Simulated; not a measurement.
The elements of this relaxed trial crystal are hidden behind letters.

```
lattice vectors (Å)
   3.0848    0.0000    0.0000
   0.0000    3.0848    0.0000
   0.0000    0.0000    8.6893
fractional positions
X 0.5000 0.5000 0.0000
Z 0.0000 0.0000 0.7374
Z 0.0000 0.0000 0.2626
Z 0.5000 0.5000 0.5000
Q 0.0000 0.0000 0.0000
Q 0.5000 0.5000 0.2583
Q 0.0000 0.0000 0.5000
Q 0.5000 0.5000 0.7417
```

Method: DFT PBE, scalar-relativistic, plane waves, PAW. Cutoff 420 eV, Γ-centred 12×12×6 mesh (8-atom cell), Gaussian smearing of 0.10 eV, no spin polarisation.

| Quantity | Value |
| --- | --- |
| Space group | P4/mmm (No. 123) |
| Conventional cell | a = 3.085 Å, c = 8.689 Å |
| Volume per atom | 10.34 Å³ |
| Density | 5.84 g/cm³ |
| Energy over the elements | −1.67 eV/atom |
| Gap on the 12×12×6 mesh of the 8-atom cell | 0 eV (a metal) |

Energies are uncorrected and count from the elements' standard states at the same level.

Question: X is a d-block element of period 5, Z is a d-block element of period 4 and Q is a p-block element of period 2. Which elements are they?

Answer: X = Zr, Z = Ti, Q = N, so the formula is ZrTi3N4. Density times volume gives a mean mass of 5.84 × 10.34/1.6605 = 36.4 u per atom, and this set has 36.4 u. Zr is surrounded by 6 N at 2.18–2.24 Å, 4 Zr at 3.08 Å and 8 Ti at 3.16 Å; around Ti on a site of symmetry 4mm lie 6 N at 2.06–2.28 Å, 8 Ti at 3.00–3.08 Å and 4 Zr at 3.16 Å; N on a site of symmetry 4/mmm is surrounded by 4 Zr at 2.18 Å and 2 Ti at 2.28 Å; 3 more sites not described. Other sets within the hints have nearly the same mass, so mass alone doesn't settle it; this one was computed.

A later test with randomly moved atoms came back to the same energy, though modes that don't fit the test's cell weren't probed.

Wall time of the runs with 8 atoms in the input, where recorded: PBE single point, 38 s; PBE cell relaxation (2 runs), 2.1 to 2.5 min each. They ran on one thread of Intel Xeon Platinum 8259CL (Skylake/Cascade Lake). Launch command: `dft run input.yaml --threads 1 --pin off --max-ram 2560MiB --backend cpu --events-out ev --progress --plain --runs-dir out`. Each time covers all that its run computed. The hosts were shared, and the program was a development build.
